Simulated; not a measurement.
ZrS₂: rattling a relaxed structure

It was reached by relaxing an invented guess, and it needn't be the stable form of this composition.

Computed with DFT PBE, scalar-relativistic, plane waves, PAW. Plane waves to 420 eV, a k mesh through Γ of 12×12×12 on the computed 3-atom cell and Gaussian smearing (0.10 eV); no spin polarisation.

The cell below (3 atoms, space group Fm-3m (No. 225)) is relaxed within its symmetry.

```
CELL_PARAMETERS angstrom
0.00000 3.13156 3.13156
3.13156 0.00000 3.13156
3.13156 3.13156 0.00000
ATOMIC_POSITIONS crystal
Zr 0.00000 0.00000 0.00000
S 0.25000 0.25000 0.25000
S 0.75000 0.75000 0.75000
```

For the test a repeat of it with 6 atoms (edges 4.43, 4.43, 7.67 Å) was strained at random (σ = 1.5 % a component), the atoms were moved at random (σ = 0.05 Å), and all was relaxed again on a coarse 6×6×6 mesh (in the run’s order of axes) with 0.20 eV smearing, with no symmetry imposed.

**Question.** Is the structure stable against such a distortion?

**Answer.** It doesn't return. The energy falls by 15 meV/atom on that mesh, the volume changes by -4.2 %, and the end has space group R-3m (No. 166) at a loose tolerance. Relaxed again on a 12×12×12 mesh with 0.10 eV smearing, the new structure lies 15 meV/atom below the first (mesh in the axes of the run's cell; the cell below is made exact in the group named). Space group R-3m (No. 166), trigonal, a = 4.725 Å, c = 9.128 Å. Zr is surrounded by 2 S at 2.57 Å and 6 S at 2.77 Å; S has 1 Zr at 2.57 Å, 3 Zr at 2.77 Å and 3 S at 2.89 Å.

```cif
data_structure
_symmetry_space_group_name_H-M 'R-3m:H'
_symmetry_Int_Tables_number 166
_cell_length_a 4.7250
_cell_length_b 4.7250
_cell_length_c 9.1284
_cell_angle_alpha 90.000
_cell_angle_beta 90.000
_cell_angle_gamma 120.000
_cell_volume 176.49
loop_
_atom_site_label
_atom_site_type_symbol
_atom_site_symmetry_multiplicity
_atom_site_Wyckoff_symbol
_atom_site_fract_x
_atom_site_fract_y
_atom_site_fract_z
_atom_site_occupancy
Zr1 Zr 3 a 0.00000 0.00000 0.00000 1
S1 S 6 c 0.33333 0.66667 0.94807 1
```

Wall time of the runs, where recorded: PBE single point (6 atoms), 3.2 s; PBE cell relaxation (3 runs, 3 to 6 atoms), 9.4 s to 3.3 min each. They ran on one thread of AMD EPYC 9R14 (Zen 4). Launch command: `dft run input.yaml --threads 1 --pin off --max-ram 2560MiB --backend cpu --events-out ev --progress --plain --runs-dir out`. Each time covers all that its run computed. The hosts were shared, and the program was a development build.
